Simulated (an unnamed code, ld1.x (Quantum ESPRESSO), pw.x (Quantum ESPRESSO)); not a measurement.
hydrogen (H): does the PAW potential hold in the solid?

```json
{
 "Element": "hydrogen (H)",
 "Generator": "ld1.x (Quantum ESPRESSO) 7.5",
 "Type": "PAW",
 "Functional": "PBEsol",
 "Relativity": "scalar-relativistic",
 "Frozen core": "none",
 "Valence charge": "1",
 "Reference configuration": "1s1",
 "Partial waves": "1s (bound): rcut 1.25, rcutus 1.70 bohr; 1s channel at 2.5 Ry: rcut 1.25, rcutus 1.70 bohr; 2p channel at 0.4 Ry: rcut 1.10, rcutus 1.20 bohr; 2p channel at 1.9 Ry: rcut 1.10, rcutus 1.20 bohr",
 "Local potential": "all-electron potential smoothed inside 1.40 bohr (lloc = -1)",
 "Core correction": "none",
 "Augmentation charge": "PSQ, inside the norm-conserving radii"
}
```

Atomic tests: cutoffs needed: 8 Ry and 15 Ry (the cutoffs (Ry, on a coarse ladder) from which the occupation-weighted sum of valence levels, in a spherical-Bessel basis at the reference potential, stays within 10 and 1 mRy of its value at 400 Ry); ghost test: no extra level below or beside the all-electron valence levels (s, p, d, f tested) (spherical-Bessel basis up to 400 Ry, 20 bohr box); lowest eigenvalue of the overlap operator: 0.54 (s channel).

Crystal test: diamond H in pw.x 7.5, no spin, 15³ k-points, Fermi–Dirac smearing 0.01 Ry, cutoffs 40/380 Ry. The lattice is a test structure that the element need not adopt, and mesh and smearing are coarse.

pw.x input:

```
&control
  calculation='scf', prefix='x', pseudo_dir='./', outdir='./tmp', tstress=.true., disk_io='low'
/
&system
  ibrav=0, nat=2, ntyp=1, ecutwfc=40, ecutrho=380, nbnd=8,
  occupations='smearing', smearing='fd', degauss=0.01
/
&electrons
  conv_thr=1e-09, mixing_beta=0.4, electron_maxstep=70
/
ATOMIC_SPECIES
H 1.0 H.UPF
CELL_PARAMETERS angstrom
  0.00000000 1.49703116 1.49703116
  1.49703116 0.00000000 1.49703116
  1.49703116 1.49703116 0.00000000
ATOMIC_POSITIONS crystal
H 0.0000 0.0000 0.0000
H 0.2500 0.2500 0.2500
K_POINTS automatic
15 15 15 0 0 0
```

```bash
pw.x < H.scf.in > H.scf.out
```

Question: How does the run end?

Answer: It converges; the pressure is 0.35 GPa against -0.03 GPa from all-electron LAPW. The largest radius (1.70 bohr) exceeds half the bond length (1.22 bohr), so the spheres overlap, which is one possible source of error among others. The log shows:

```
     unit-cell volume          =      45.2813 (a.u.)^3
     number of electrons       =         2.00
     number of Kohn-Sham states=            8
     kinetic-energy cutoff     =      40.0000  Ry
     charge density cutoff     =     380.0000  Ry
     scf convergence threshold =      1.0E-09
     Exchange-correlation= SLA  PW   PSX  PSC
     number of k points=   120  Fermi-Dirac smearing, width (Ry)=  0.0100
     iteration #  1     ecut=    40.00 Ry     beta= 0.40
     total energy              =      -2.20476703 Ry
     estimated scf accuracy    <       0.00532892 Ry
     iteration #  2     ecut=    40.00 Ry     beta= 0.40
     total energy              =      -2.20453672 Ry
     estimated scf accuracy    <       0.00183043 Ry
     iteration #  3     ecut=    40.00 Ry     beta= 0.40
     total energy              =      -2.20454737 Ry
     estimated scf accuracy    <       0.00000093 Ry
     iteration #  4     ecut=    40.00 Ry     beta= 0.40
     total energy              =      -2.20454778 Ry
     estimated scf accuracy    <       0.00000146 Ry
     iteration #  5     ecut=    40.00 Ry     beta= 0.40
     total energy              =      -2.20454779 Ry
     estimated scf accuracy    <       0.00000004 Ry
     iteration #  6     ecut=    40.00 Ry     beta= 0.40
     total energy              =      -2.20454779 Ry
     estimated scf accuracy    <          2.9E-09 Ry
     iteration #  7     ecut=    40.00 Ry     beta= 0.40
     the Fermi energy is     2.8609 ev
!    total energy              =      -2.20454779 Ry
     estimated scf accuracy    <          2.3E-12 Ry
     smearing contrib. (-TS)   =      -0.00034422 Ry
     The total energy is F=E-TS. E is the sum of the following terms:
     one-electron contribution =       0.91274203 Ry
     hartree contribution      =       0.11608491 Ry
     xc contribution           =      -1.33013845 Ry
     ewald contribution        =      -1.90414927 Ry
     one-center paw contrib.   =       0.00125721 Ry
     convergence has been achieved in   7 iterations
          total   stress  (Ry/bohr**3)                   (kbar)     P=        3.54
```

Time and hardware: one of the runs behind this took 0.45 s (wall time) on one thread of Arm Neoverse V1. The machine was shared, so the time is rough.
